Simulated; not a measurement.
# What a trial cell of SrC₂ relaxes into

Method: DFT PBE, scalar-relativistic, plane waves, PAW. Cutoff 420 eV, Γ-centred k mesh, Gaussian smearing, no spin polarisation in the final step.

SrC₂ was placed on the AlB2 structure type (P6/mmm, No. 191), with Sr in place of Al, C in place of B, at a guessed volume.

```yaml
crystal:
  lattice:
    - [3.74417, 0.00000, 0.00000]
    - [-1.87209, 3.24255, 0.00000]
    - [0.00000, 0.00000, 4.04271]
  atoms:
    - { symbol: Sr, position: [0.00000, 0.00000, 0.00000] }
    - { symbol: C, position: [0.33333, 0.66667, 0.50000] }
    - { symbol: C, position: [0.66667, 0.33333, 0.50000] }
```

Cell and atoms relax at zero pressure; the relaxation can't lower the symmetry of the start. After a coarse first stage the cell is made exact in the group found at 0.06 Å.

The zero of energy is the elements' standard structures at the same level; no fitted shifts are applied.

Task: Describe the relaxed structure.

Result: It keeps P6/mmm (No. 191), but not the shape of the type it started on. Conventional cell: a = 2.866 Å, c = 4.469 Å. Around Sr lie 12 C at 2.78 Å and 6 Sr at 2.87 Å; C has 3 C at 1.65 Å.

```cif
data_structure
_symmetry_space_group_name_H-M 'P6/mmm'
_symmetry_Int_Tables_number 191
_cell_length_a 2.8662
_cell_length_b 2.8662
_cell_length_c 4.4686
_cell_angle_alpha 90.000
_cell_angle_beta 90.000
_cell_angle_gamma 120.000
_cell_volume 31.79
loop_
_atom_site_label
_atom_site_type_symbol
_atom_site_symmetry_multiplicity
_atom_site_Wyckoff_symbol
_atom_site_fract_x
_atom_site_fract_y
_atom_site_fract_z
_atom_site_occupancy
Sr1 Sr 1 a 0.00000 0.00000 0.00000 1
C1 C 2 d 0.33333 0.66667 0.50000 1
```

Task: What are its volume, energy, density and gap?

Result: The volume per atom is 10.60 Å³, the density is 5.83 g/cm³ and the energy over the elements is 1.09 eV/atom. The gap on the 18×18×10 mesh is 0 eV (a metal).

The final run used a 18×18×10 mesh on its 3-atom cell and 0.10 eV smearing. The k mesh leaves about 4 meV/atom of noise in metals. A structure relaxed within its symmetry needn't be a true minimum. The steps took about 50 core-seconds in all.

Cost: 3 runs of about 0.85 core-minutes in all, on Arm Neoverse V1 (shared hosts).